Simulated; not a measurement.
Method: DFT PBE, scalar-relativistic, plane waves, PAW. All cells share a 420 eV cutoff and Γ-centred k meshes spaced at most about 0.3 Å⁻¹ (about 0.25 or finer for metals, 2π included). No spin polarisation.

All energies are static (0 K, no zero-point motion).

Two forms of Zr₂BN₃ were relaxed alike.

1.

```cif
data_structure
_symmetry_space_group_name_H-M 'P-3m1'
_symmetry_Int_Tables_number 164
_cell_length_a 3.0521
_cell_length_b 3.0521
_cell_length_c 7.5506
_cell_angle_alpha 90.000
_cell_angle_beta 90.000
_cell_angle_gamma 120.000
_cell_volume 60.91
loop_
_atom_site_label
_atom_site_type_symbol
_atom_site_symmetry_multiplicity
_atom_site_Wyckoff_symbol
_atom_site_fract_x
_atom_site_fract_y
_atom_site_fract_z
_atom_site_occupancy
Zr1 Zr 2 d 0.33333 0.66667 0.67699 1
B1 B 1 a 0.00000 0.00000 0.00000 1
N1 N 2 d 0.33333 0.66667 0.12663 1
N2 N 1 b 0.00000 0.00000 0.50000 1
```

2.

```cif
data_structure
_symmetry_space_group_name_H-M 'P-4m2'
_symmetry_Int_Tables_number 115
_cell_length_a 3.0653
_cell_length_b 3.0653
_cell_length_c 6.7637
_cell_angle_alpha 90.000
_cell_angle_beta 90.000
_cell_angle_gamma 90.000
_cell_volume 63.55
loop_
_atom_site_label
_atom_site_type_symbol
_atom_site_symmetry_multiplicity
_atom_site_Wyckoff_symbol
_atom_site_fract_x
_atom_site_fract_y
_atom_site_fract_z
_atom_site_occupancy
Zr1 Zr 2 g 0.00000 0.50000 0.70519 1
B1 B 1 a 0.00000 0.00000 0.00000 1
N1 N 1 b 0.50000 0.50000 0.00000 1
N2 N 2 g 0.00000 0.50000 0.36187 1
```

Problem. Which form is favoured at zero pressure, and by what margin per atom?

Solution. Cell 2 is lower, by 64 meV/atom. Cell 1 has Zr and B ordered on rock salt sites, space group P-3m1 (No. 164), 10.2 Å³/atom and no gap on its mesh; cell 2 has space group P-4m2 (No. 115), 10.6 Å³/atom and no gap. Counting N atoms around B and Zr (those within 1.25 times the shortest such distance or 1.15 times the sum of covalent radii; the shortest distance is added where it is long for a bond), cell 1 has Zr 6, B 6 from 2.0 Å and cell 2 has Zr 7, B 4 from 2.2 Å. The lower one is the more open, so pressure narrows the difference. Both come from invented guesses. Shaken at random and relaxed again, cell 2 falls into a cell with space group Amm2 (No. 38), 0.63 eV/atom lower and the lowest form computed, so it is a saddle point or a shallow minimum.

Cells without such a test can be saddle points. Some types were kept out of the candidates beforehand, so the set may lack a known form.
